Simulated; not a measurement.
All numbers below come from DFT PBE, scalar-relativistic, plane waves, PAW. Cutoff 420 eV, Γ-centred meshes of about 0.25 Å⁻¹ or finer for metals and 0.3 Å⁻¹ for insulators (2π included), Gaussian smearing. No spin polarisation.

A search over trial structures of InGaSe gave this relaxed cell.

```
In Ga Se
1.0
     4.05407    0.00000    0.00000
    -2.02703    3.51092    0.00000
     0.00000    0.00000    5.35689
In Ga Se
1 1 1
Cartesian
  0.0000 2.3406 1.8194
  2.0270 1.1703 3.8186
  0.0000 0.0000 5.2901
```

Question: Is it a true minimum?

Answer: As far as tested, yes. The phonons on a 2×2×1 q mesh of the computed 3-atom cell show no imaginary mode. (Phonon run: 12×12×8 k mesh, Gaussian smearing of 0.10 eV.) After random moves of the atoms it relaxes back. The optical modes at Γ run from 71 to 139 cm⁻¹. In is surrounded by 3 Se at 3.01 Å and 3 Ga at 3.08 Å; around Ga lie 3 Se at 2.76 Å and 3 In at 3.08 Å; Se is surrounded by 3 Ga at 2.76 Å and 3 In at 3.01 Å.

Phonons of metals hang on the k mesh and the smearing.

Wall-clock times, where recorded: PBE cell relaxation (3 atoms), 1.8 min on one thread; PBE phonon run, 2.6 min on 3 threads. They ran on Intel Xeon 6975P-C (Granite Rapids). The times give a sense of scale, and aren't a controlled comparison. The hosts were shared, so the times are rough. The program was a development build.
